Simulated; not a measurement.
Level: r2SCAN, no spin polarisation; 500 eV; 5×5×4 Γ-centred mesh; fermi-dirac occupations (width 0.1 eV); the program, fixed geometry.

Computed maps in the lattice plane spanned by b (left to right, 5.27 Å, 16 points from zero) and c (bottom to top, 6.35 Å, 19 points from zero), 90° apart, at height 0.241 along a. The fields are smooth PAW ones with compensation charges, not the true ones near nuclei.

Valence density. Digits on a logarithmic scale: 0 up to 0.03 e/Å³, each further digit a factor of 1.6, 9 from 1.3 e/Å³ up:
```
4444433235899996
4345665446899975
3358998667888754
2479999889996532
2479999889996432
2469999779987643
3357886556789864
4445554335899986
4444322135899996
4444321124799986
4455542113579864
3578764101345543
4699985300012212
4799996300000002
4799996300000002
4689975200133322
3566653102467654
4444431014699975
4444321125899996
```

ELF. Ten even steps from '0' (0.00) to '9' (0.85):
```
1001121016984796
0014776201589985
0159998402236762
0289779527731210
0389549538840000
0179989414523541
0037997301269973
1002453103897895
1110000017982696
1100000016998995
0013431003899972
0379985000477620
2799998300011100
4895699500000000
4897898400000000
1699997200245300
0146762001689851
0011110005999993
1110000017995795
```

The cell is VInO4. Which atoms lie within 0.2 Å of this plane, and where (fractions of b and c)?

O at (0.76, 0.97), O at (0.76, 0.53), O at (0.22, 0.25), O at (0.27, 0.75). The whole cell:
```xyz
12
Lattice="2.9590 4.3620 0.0000 2.9590 -4.3620 0.0000 0.0000 0.0000 -6.3528" Properties=species:S:1:pos:R:3 pbc="T T T"
In    0.0000    0.0000    0.0000
In    0.0000    0.0000   -3.1764
O     2.9590   -2.2595   -6.1876
O     2.9590    2.2595   -3.0112
O     2.9590    2.2595   -0.1652
O     2.9590   -2.2595   -3.3416
O     4.4445   -0.2181   -4.7646
O     1.4736    0.2181   -1.5882
O     4.4445    0.2181   -1.5882
O     1.4736   -0.2181   -4.7646
V     2.9590   -1.2650   -4.7646
V     2.9590    1.2650   -1.5882
```

Origin: a known structure type with other elements, at an estimated volume, so it need not be a known compound. Caveats: no spin polarisation, so a magnetic state may lie lower; atoms or cell far from equilibrium.

The run behind this (12 atoms in its input) needed 2.3 min of wall time on one thread (processor not recorded). The program was a development build.
